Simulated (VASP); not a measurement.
CrTe2:

```
Cr Te
1.0
     3.81000    0.00000    0.00000
    -1.90500    3.29956    0.00000
     0.00000    0.00000    6.13000
Cr Te
1 2
Direct
  0.00000 0.00000 0.00000
  0.33333 0.66667 0.25300
  0.66667 0.33333 0.74700
```

The cell was built by a generator and isn't the measured one.

Base run:

| Item | Value |
| --- | --- |
| Program | VASP 6.6.1 |
| Functional | r2SCAN |
| Potentials or basis | VASP PAW PBE potentials, release 64 (Cr_pv, Te) |
| Cutoff | 520 eV |
| k mesh | 12 × 12 × 8 |
| Occupations | fermi-dirac, width 0.05 eV |
| Spin | collinear spin, ferromagnetic start |
| Starting moments | [3.0, 0.0, 0.0] μB |

Its results: pressure 1.6 GPa; net moment 2.56 μB per cell; site moments Cr +3.04; Te -0.23 μB; largest force 0.004 eV/Å.

Problem. The run is repeated on the same cell with these changes: functional from r2SCAN to LDA; potentials or basis from VASP PAW PBE potentials, release 64 (Cr_pv, Te) to VASP PAW LDA potentials, release 64 (Cr_pv, Te). What comes out?

Solution. Pressure -5.1 GPa; net moment 2.37 μB per cell; site moments Cr +2.58; Te -0.14 μB; largest force 0.399 eV/Å.

Caveats: a cell with one magnetic atom can't hold antiferromagnetic order, which such compounds often take; the PAW data sets were made with another functional, which shifts forces and pressure a little (some runs).

Wall-clock times with 3 atoms in the input: LDA band structure, 4.7 min; r2SCAN band structure, 26 min. They ran on one MPI rank of Intel Xeon 6975P-C (Granite Rapids). Launch command: `mpirun -np 1 vasp_std > vasp.out`. This isn't a like-for-like benchmark. The hosts were shared with other jobs, which can slow a run.
